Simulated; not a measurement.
# What a trial cell of YTe3 relaxes into

All numbers below come from an electronic-structure code, DFT PBE, scalar-relativistic, plane waves, PAW. Cutoff 420 eV, Γ-centred k mesh, Gaussian smearing, no spin polarisation in the final step.

YTe3 was placed on the Na3As structure type (P6_3/mmc, No. 194), with Y in place of As, Te in place of Na, at a guessed volume.

```xyz
8
Lattice="5.6097 0.0000 0.0000 -2.8048 4.8581 0.0000 0.0000 0.0000 9.8002" Properties=species:S:1:pos:R:3 pbc="T T T"
Y     0.0000    3.2387    2.4501
Y     2.8048    1.6194    7.3502
Te    0.0000    0.0000    2.4501
Te    0.0000    0.0000    7.3502
Te    0.0000    3.2387    5.7165
Te    2.8048    1.6194    0.8164
Te    0.0000    3.2387    8.9838
Te    2.8048    1.6194    4.0837
```

Cell and atoms relax at zero pressure; the relaxation can't lower the symmetry of the start.

Formation energies are uncorrected and refer to the elements' standard structures at the same level.

(1) What does it relax into?

(2) What are its volume, energy, density and gap?

Answers

(1) It keeps P6_3/mmc (No. 194). The result has the Na3As structure. Conventional cell: a = 5.308 Å, c = 10.031 Å. Y is coordinated by 5 Te at 3.06–3.24 Å and 6 Te at 3.54 Å; Te on Wyckoff site b (2 atoms of the primitive cell) is coordinated by 3 Y at 3.06 Å and 6 Te at 3.54 Å; Te on Wyckoff site f (4 atoms of the primitive cell) is coordinated by 1 Y at 3.24 Å, 7 Te at 3.40–3.54 Å and 3 Y at 3.54 Å.

```xyz
8
Lattice="5.3085 0.0000 0.0000 -2.6542 4.5973 0.0000 0.0000 0.0000 10.0307" Properties=species:S:1:pos:R:3 pbc="T T T"
Y     0.0000    3.0649    2.5077
Y     2.6542    1.5324    7.5231
Te    0.0000    0.0000    2.5077
Te    0.0000    0.0000    7.5231
Te    0.0000    3.0649    5.7524
Te    2.6542    1.5324    0.7370
Te    0.0000    3.0649    9.2937
Te    2.6542    1.5324    4.2783
```

(2) The volume per atom is 30.60 Å³ and the density is 6.40 g/cm³. The energy over the elements is -0.61 eV/atom and the gap on the 12×12×4 mesh is 0 eV (a metal).

The final run used a 12×12×4 mesh on its 8-atom cell and 0.10 eV smearing. The k mesh leaves about 4 meV/atom of noise in metals. Spin–orbit coupling is left out. A structure relaxed within its symmetry needn't be a true minimum. The steps took roughly 5 core-minutes in all.